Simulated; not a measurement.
WC-type EuAs

Computed with an electronic-structure code (plane waves, PAW, 420 eV cutoff): PBE, scalar-relativistic, collinear spin, Γ-centred 10×10×10 mesh, 0.05 eV Gaussian smearing. The datasets are the program's generated set soft_2.

```cif
data_structure
_symmetry_space_group_name_H-M 'P 1'
_symmetry_Int_Tables_number 1
_cell_length_a 4.3909
_cell_length_b 4.3909
_cell_length_c 3.4963
_cell_angle_alpha 90.000
_cell_angle_beta 90.000
_cell_angle_gamma 120.000
_cell_volume 58.38
loop_
_atom_site_label
_atom_site_type_symbol
_atom_site_fract_x
_atom_site_fract_y
_atom_site_fract_z
_atom_site_occupancy
Eu1 Eu 0.00000 0.00000 0.00000 1
As1 As 0.66667 0.33333 0.50000 1
```

The start was a prototype's sites filled with these elements. The Crystallography Open Database lists the compound in space group P-62m, so this is a trial structure.

The geometry is fixed. Moments are started on Eu in several ways. q is the propagation vector of an order in a doubled cell, in units of this cell's reciprocal vectors; doubled cells take an equivalent mesh or are counted from a ferromagnetic run in the same cell, unless said otherwise. Energies count from the first row, the state in which the cell was relaxed.

The starts:
- ferromagnetic
- no spin polarisation
- antiparallel, q = (0, 0, 1/2)
- antiparallel, q = (0, 1/2, 0)
- antiparallel, q = (0, 1/2, 1/2)

Q: Which start ends lowest?

A: Lowest: ferromagnetic.

```tsv
start	largest typed moment (μB)	ΔE (meV/atom)	gap on the mesh (eV)	P (GPa)	final spin moments (μB)
ferromagnetic	7.25*	0.0	metal	0.0	Eu 6.59; As -0.10
no spin polarisation	0.00	3448.4	metal	-3.2	none
antiparallel, q = (0, 0, 1/2)	6.00*	13.7	metal	0.2	Eu 6.61, -6.61
antiparallel, q = (0, 1/2, 0)	6.00*	6.2	metal	0.1	Eu 6.62, -6.62
antiparallel, q = (0, 1/2, 1/2)	6.00*	17.4	metal	0.2	Eu 6.60, -6.60
```

A star marks runs that didn't start from the typed moments alone: the program put its own moment for the open shell in their place.

The program noted a lower state or an instability beside: antiparallel, q = (0, 0, 1/2); antiparallel, q = (0, 1/2, 0); antiparallel, q = (0, 1/2, 1/2). The lower rows of the table may be what it saw.

Eu holds between six and seven f electrons here, with holes on the anions, a state that this level describes badly.

Only orders that fit these small cells were tried, so the real crystal's order may be another.

Without a U the 4f levels of Eu lie too near the Fermi level, so their share of the states there, and what hangs on it, is overstated. These numbers lack spin–orbit coupling. Site moments are of spin, integrated over atomic spheres. For an f⁶ shell, the formal count of Eu here, Hund's rules give L = S = 3 and J = 0, a non-magnetic ion. Spin-polarised DFT, with or without U, favours a large spin moment instead, a known failure, so moments and magnetic energies here aren't predictions.

The state of the open shells isn't shown to be the lowest.

Run times: 7 of the runs behind this (inputs of 2 to 4 atoms) needed 15 to 70 s of wall time each (median 42 s), on 2 threads of Arm Neoverse V2. Among them: PBE single point (5 runs, 2 to 4 atoms), 15 to 70 s each; PBE cell relaxation (2 atoms), 42 s. Launch command: `dft run input.yaml --threads 2 --pin off --max-ram 2662MiB --backend cpu --events-out ev --progress --plain --runs-dir out`. Each time covers all that its run computed. The hosts were shared, so the times are rough. The program was a development build.
